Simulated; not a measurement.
**EuFe2P2 (I4/mmm): equation of state**

The task here is to estimate one member of a computed series from the others.

Method: DFT PBE+U (U_eff = 6 eV on Eu 4f), scalar-relativistic, plane waves, PAW.

### The system as given

The structure is tetragonal, space group I4/mmm (No. 139). The conventional cell has a = 3.806 Å, b = 3.806 Å, c = 11.084 Å, α = 90.00°, β = 90.00°, γ = 90.00°. Eu (site symmetry 4/mmm) is surrounded by 8 P at 3.17 Å and 8 Fe at 3.36 Å. Around Fe (site symmetry -4m2) lie 4 P at 2.19 Å. P (site symmetry 4mm) has 4 Fe at 2.19 Å and 4 Eu at 3.17 Å as nearest neighbours.

Structure file:

```
Eu Fe P
1.0
    -1.90315    1.90315    5.54195
     1.90315   -1.90315    5.54195
     1.90315    1.90315   -5.54195
Eu Fe P
1 2 2
Cartesian
  0.0000 0.0000 0.0000
  1.9031 0.0000 2.7710
  0.0000 1.9031 2.7710
  0.0000 0.0000 3.8630
  0.0000 0.0000 7.2209
```

This cell comes from an earlier session at PBE+U (U_eff = 6 eV on Eu 4f): 16.058 Å³/atom at -0.02 GPa, on a 14×14×14 mesh.

Volume factors to run: 0.980, 1.020, 0.960, 1.040.

The first run:

Contents of input.yaml:

```yaml
crystal:
  lattice:
    - [-1.8903744046, 1.8903744046, 5.5047568411]
    - [1.8903744046, -1.8903744046, 5.5047568411]
    - [1.8903744046, 1.8903744046, -5.5047568411]
  atoms:
    - { symbol: Eu, position: [0.0, 0.0, 0.0], spin: 7.59 }
    - { symbol: Fe, position: [0.25, 0.75, 0.5], spin: -0.07 }
    - { symbol: Fe, position: [0.75, 0.25, 0.5], spin: -0.07 }
    - { symbol: P, position: [0.3485221602, 0.3485221602, 0.0] }
    - { symbol: P, position: [0.6514778398, 0.6514778398, 0.0] }
basis:
  ecutwfc: 420
  ecutrho_ratio: 4
kpoints:
  mp_grid: { grid: [14, 14, 14] }
hamiltonian:
  xc: pbe
  hubbard:
    sites:
      - { species: Eu, l: f, u_eff: 6.0, starting_ns: start.occupation_matrices }
    ns_hold: { iters: 6 }
scf:
  occupations: { method: gaussian, width: 0.05 }
  lower_state_search: "off"
output:
  forces: true
  stress: true
  eigenvalues: true
  populations: true
magnetization:
  spin_polarized: true
relax:
  f_tol: 0.01
  max_steps: 40
  cell: { stress_tol: 0.1, fix: [volume] }
```

The open shells start from the occupation matrices of the run at the neighbouring geometry (file start.occupation_matrices).

Launch:

```console
dft run input.yaml --threads 4 --pin off --max-ram 10240MiB --backend cpu --events-out ev --progress --plain --runs-dir out
```

Among the steps run: Scaling the volume by 0.980; Volume × 1.020; Scaling the volume by 0.960; Volume × 1.040.

One table of the session follows, with a row left open; its other results are not shown here.

It belongs to the step «Energy and pressure against volume». 

```
volume (Å³/atom)  energy (meV/atom)  pressure (GPa)  moment of atom 1 (μB)
          15.416               6.47            3.34                   6.88
          15.737                  ?               ?                      ?
          16.058               0.00           -0.02                   6.90
          16.379               1.61           -1.52                   6.91
          16.701               6.11           -2.92                   6.92
```

**Question.** Estimate the row for volume (Å³/atom) = 15.737.

Worked estimate for «energy (meV/atom)». A straight line through the neighbours (15.416, 6.47) and (16.058, 0.00) gives 6.47 + (0.00 − 6.47) × (15.737 − 15.416) / (16.058 − 15.416) = 3.23; a parabola fitted to 3 rows on both sides gives 1.62.

As computed: energy (meV/atom): 1.55; pressure (GPa): 1.63; moment of atom 1 (μB): 6.89. In «energy (meV/atom)» the line misses by +1.68 and the parabola by +0.07.

To keep in mind: Warnings in the runs' records: filled band counts differ across k points, stability check not made.

Time and hardware: 5 of the runs behind this (inputs of 5 atoms) needed 2.6 to 3.4 min of wall time each (median 3.1 min), on 4 threads of Arm Neoverse V1. The hosts were shared with other jobs. The program was a development build.
